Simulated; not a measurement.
Two free-standing sheets computed with a PAW code: MoGe2N4 (MoSi2N4-type monolayer, relaxed with r2SCAN, a = 2.999 Å); TiGe2N4 (MoSi2N4-type monolayer, relaxed with r2SCAN, a = 3.047 Å). Levels count from the vacuum; they are Kohn-Sham or hybrid levels of free sheets, without interface dipoles, strain from stacking or quasiparticle shifts. Computed values alone, no measurements; non-magnetic cells, some hypothetical.

```csv
level,MoGe2N4 valence top (eV),MoGe2N4 conduction bottom (eV),TiGe2N4 valence top (eV),TiGe2N4 conduction bottom (eV)
PBE,-5.40,-4.34,-6.05,-5.24
r2SCAN,-5.55,-4.45,-6.37,-5.26
HSE06,-5.90,-4.45,-6.88,-5.03
PBE0,-6.25,-4.15,-7.25,-4.69
```

Work out the band offsets of the pair with HSE06.
Valence offset: -5.90 − (-6.88) = 0.98 eV, with MoGe2N4 on top. Conduction offset: |-4.45 − (-5.03)| = 0.58 eV, with TiGe2N4 lower.

Which type of alignment is that, and where do carriers collect?
Type II: holes collect in MoGe2N4 and electrons in TiGe2N4, across an interlayer gap of -5.03 − (-5.90) = 0.87 eV. All levels in the table give this type.

What is the lattice mismatch?
(3.047 − 2.999)/2.999 = +1.6 %, so a stack forms a moiré pattern or strains both layers.

Do the edges of MoGe2N4 straddle the water redox levels at pH 0, −4.44 and −5.67 eV?
The conduction bottom, -4.45 eV, lies 0.01 eV below H⁺/H₂, and the valence top, -5.90 eV, 0.23 eV below O₂/H₂O: too close to call, since an edge lies within 0.15 eV of a redox level.

Spin-orbit coupling is left out.

Where an edge lies off the special points, it is a point of the mesh or the k point where a search put PBE's edge or least direct gap, reused for the other functionals, whose own edges may lie a little apart; PBE's own value is read along its path and can be a few hundredths of an eV high.

The meshes of the hybrids are coarse, so their gaps aren't converged to the digits shown.

For some runs the program warns that the potential is rough where the density is thin, which bears on empty states near the vacuum.

Wall times with 7 atoms in the input: PBE band structure (2 runs), 5.7 to 10 s each; r2SCAN single point (2 runs), 11 to 15 s each; PBE relaxation (2 runs), 30 to 41 s each; r2SCAN relaxation (2 runs), 39 to 55 s each; HSE06 single point (2 runs), 1.7 to 1.8 min each; PBE0 single point (2 runs), 1.7 to 1.9 min each. They ran on 4 threads of Arm Neoverse V2. Launch command: `dft run input.yaml --threads 4 --pin off --max-ram 5529MiB --backend cpu --events-out ev --progress --plain --runs-dir out`. This isn't a like-for-like benchmark. The hosts were shared with other jobs. The program was a development build.
